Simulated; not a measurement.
All numbers below come from DFT PBE, scalar-relativistic, plane waves, PAW. All cells share a 420 eV cutoff and Γ-centred k meshes spaced at most about 0.3 Å⁻¹ (about 0.25 or finer for metals, 2π included). No spin polarisation in the final relaxations.

All energies are static (0 K, no zero-point motion). All come from trial cells, and lower structures may exist.

Problem. These unrelaxed guesses for HfSnTeS₃ are each relaxed within their symmetry. Order them by the energy at which they end, lowest first.
A.

```
Hf Sn Te S
1.0
     5.93698    0.00000    0.00000
     0.00000    4.83988    0.00000
    -2.90225    0.00000    5.32801
Hf Sn Te S
1 1 1 3
Direct
  0.00000 0.00000 0.00000
  0.00000 0.50000 0.50000
  0.50000 0.50000 0.00000
  0.32627 0.00000 0.65177
  0.67373 0.00000 0.34823
  0.50000 0.50000 0.50000
```

B.

```
Hf Sn Te S
1.0
    -2.50095    3.80664    4.06661
     2.50095   -3.80664    4.06661
     2.50095    3.80664   -4.06661
Hf Sn Te S
1 1 1 3
Direct
  0.50000 0.50000 0.00000
  0.50000 0.00000 0.50000
  0.00000 0.00000 0.00000
  0.77909 0.77909 0.00000
  0.22091 0.22091 0.00000
  0.00000 0.50000 0.50000
```

C.

```
Hf Sn Te S
1.0
     6.17781    0.00000    0.00000
    -3.08890    5.35014    0.00000
     0.00000    0.00000    4.79066
Hf Sn Te S
1 1 1 3
Direct
  0.66667 0.33333 0.00000
  0.00000 0.00000 0.00000
  0.33333 0.66667 0.00000
  0.16805 0.33610 0.50000
  0.66390 0.83195 0.50000
  0.16805 0.83195 0.50000
```

D.

```
Hf Sn Te S
1.0
     5.78168    0.00000    0.00000
    -2.89084    5.00708    0.00000
     0.00000    0.00000    5.61132
Hf Sn Te S
1 1 1 3
Direct
  0.33333 0.66667 0.50000
  0.00000 0.00000 0.00000
  0.00000 0.00000 0.50000
  0.22159 0.77841 0.00000
  0.22159 0.44319 0.00000
  0.55681 0.77841 0.00000
```

Solution. A (ends in Pmmm, 0 meV/atom), B (ends in Immm, 202 meV/atom), D (ends in P-6m2, 0.67 eV/atom), C (ends in P-6m2, 0.88 eV/atom).

These runs have no spin–orbit coupling, which can matter for Hf and Te. A magnetic state wasn't ruled out in cells without spin, among them P-6m2 at 23.3 Å³/atom. Cells relaxed within their symmetry can be saddle points. Some structure types and database cells were kept out of the candidates from the start, so a known form may be missing.

Run times: 4 of the runs behind this (PBE cell relaxation; inputs of 6 atoms) took 2.9 to 9.2 min of wall time each, on one thread of Intel Xeon at 2.7 GHz. Launch command: `dft run input.yaml --threads 1 --pin off --max-ram 2560MiB --backend cpu --events-out ev --progress --plain --runs-dir out`. The hosts were shared, so the times are rough. The program was a development build.
